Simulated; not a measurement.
Method: r2SCAN, no spin polarisation; PAW, plane waves to 500 eV, 4×4×3 (shifted by 0.5, 0.5, 0 steps) mesh, fermi-dirac occupations (width 0.1 eV), atoms fixed.

Computed maps in the lattice plane spanned by a (left to right, 4.69 Å, 14 points from zero) and b (bottom to top, 4.68 Å, 14 points from zero), 86° apart, at height 0.755 along c. The fields are smooth PAW ones with compensation charges, not the true ones near nuclei.

Valence density. Digits on a logarithmic scale: 0 up to 0.03 e/Å³, each further digit a factor of 1.6, 9 from 1.3 e/Å³ up:
```
77898530025798
98666520037999
98777531137999
97676531136999
75455431024798
42233321233455
10011113686422
00000016999720
01221027999930
24664225999831
47998523698522
69999731233212
69999741001223
58999730013455
```

Question: The cell is NaBF4. Which atoms lie within 0.2 Å of this plane, and where (fractions of a and b)?

Answer: Na at (0.66, 0.35), B at (0.18, 0.85), F at (0.19, 0.10), F at (0.88, 0.78). The whole cell:
```
CELL_PARAMETERS angstrom
3.44445 3.18536 0.01529
3.43677 -3.17697 -0.00674
-0.00849 -0.02390 -6.76334
ATOMIC_POSITIONS crystal
Na 0.65564 0.35115 0.75482
Na 0.32202 0.64956 0.25058
B 0.17848 0.84680 0.75584
B 0.83034 0.17244 0.25134
F 0.26122 0.71388 0.91436
F 0.72828 0.27109 0.43371
F 0.72094 0.29284 0.08531
F 0.30337 0.70855 0.57325
F 0.19385 0.09756 0.76160
F 0.78500 0.84066 0.26374
F 0.14636 0.16824 0.26300
F 0.87728 0.78467 0.74403
```

Origin: a known structure type with other elements, at an estimated volume, so it need not be a known compound. Caveats: atoms or cell far from equilibrium.

Timing: the run behind this (12 atoms in its input) took 58 s of wall time on one thread (processor not recorded). The program was a development build.
